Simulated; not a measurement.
**rocksalt-structured RhTe: a workflow**

Computed with an electronic-structure code (plane waves, PAW, 500 eV cutoff): r²SCAN, scalar-relativistic, no spin polarisation, Γ-centred 10×10×10 mesh, 0.05 eV Gaussian smearing; PAW files: the program's generated set soft_2.

This is a trial structure; measured cells of the compound in the Crystallography Open Database are in space group P63/mmc.

The start:

```yaml
crystal:
  lattice:
    - [0.00000, 2.83500, 2.83500]
    - [2.83500, 0.00000, 2.83500]
    - [2.83500, 2.83500, 0.00000]
  atoms:
    - { symbol: Rh, position: [0.50000, 0.50000, 0.50000] }
    - { symbol: Te, position: [0.00000, 0.00000, 0.00000] }
```

The first steps of the search for zero pressure:

| run | level | k-mesh | kind | V (Å³/atom) | P (GPa) | gap on the mesh (eV) |
| --- | --- | --- | --- | --- | --- | --- |
| 1 | PBE, 420 eV | 6×6×6 | fixed cell | 22.79 | -9.6 | metal |
| 2 | PBE, 420 eV | 6×6×6 | fixed cell | 21.32 | -4.3 | metal |

Question: At which volume does r²SCAN reach zero pressure?

Answer: 20.22 Å³/atom, about 11.3 % under the start.

The steps that followed:

| run | level | k-mesh | kind | V (Å³/atom) | P (GPa) | E − E(final) (meV/atom) | gap on the mesh (eV) |
| --- | --- | --- | --- | --- | --- | --- | --- |
| 3 | PBE, 420 eV | 6×6×6 | fixed cell | 20.44 | 0.3 | – | metal |
| 4 | r²SCAN | 10×10×10 | fixed cell | 20.44 | -1.3 | 0.9 | metal |
| 5 | r²SCAN | 10×10×10 | fixed cell | 20.26 | -0.3 | 0.0 | metal |
| 6 | r²SCAN | 10×10×10 | fixed cell | 20.22 | 0.0 | 0.0 | metal |

The final structure (symmetry read at 0.01 Å). Symmetry: Fm-3m, No. 225, cubic system. The conventional cell has a = 5.449 Å, b = 5.449 Å, c = 5.449 Å, α = 90.00°, β = 90.00°, γ = 90.00°. Around Rh (site symmetry m-3m) lie 6 Te at 2.72 Å. Te (site symmetry m-3m) is surrounded by 6 Rh at 2.72 Å. (Shells end 15 % past the nearest neighbour.)

- At the final geometry the gap, band path included, is zero (metallic).
- The equation of state gives B0 = 125 GPa and B0′ = 5.2.
- Against the elements' standard states, run alike and uncorrected, the formation energy is -0.10 eV/atom.

**Why it comes out so.**

With 33 valence electrons in the calculation's cell and no magnetic order, the bands, two electrons each, can't all be full or empty: band theory demands a metal. (Only strong correlation, outside this picture, could make a Mott insulator of it.)

These numbers lack spin–orbit coupling. Spin polarisation wasn't tried.

Wall times with 2 atoms in the input, where recorded: PBE single point (3 runs), 0.6 to 0.63 s each; r2SCAN single point (9 runs), 2.7 to 14 s each. They ran on 2 threads of Arm Neoverse V2. Launch command: `dft run input.yaml --threads 2 --pin off --max-ram 2662MiB --backend cpu --events-out ev --progress --plain --runs-dir out`. This isn't a like-for-like benchmark. The hosts were shared, and the program was a development build.
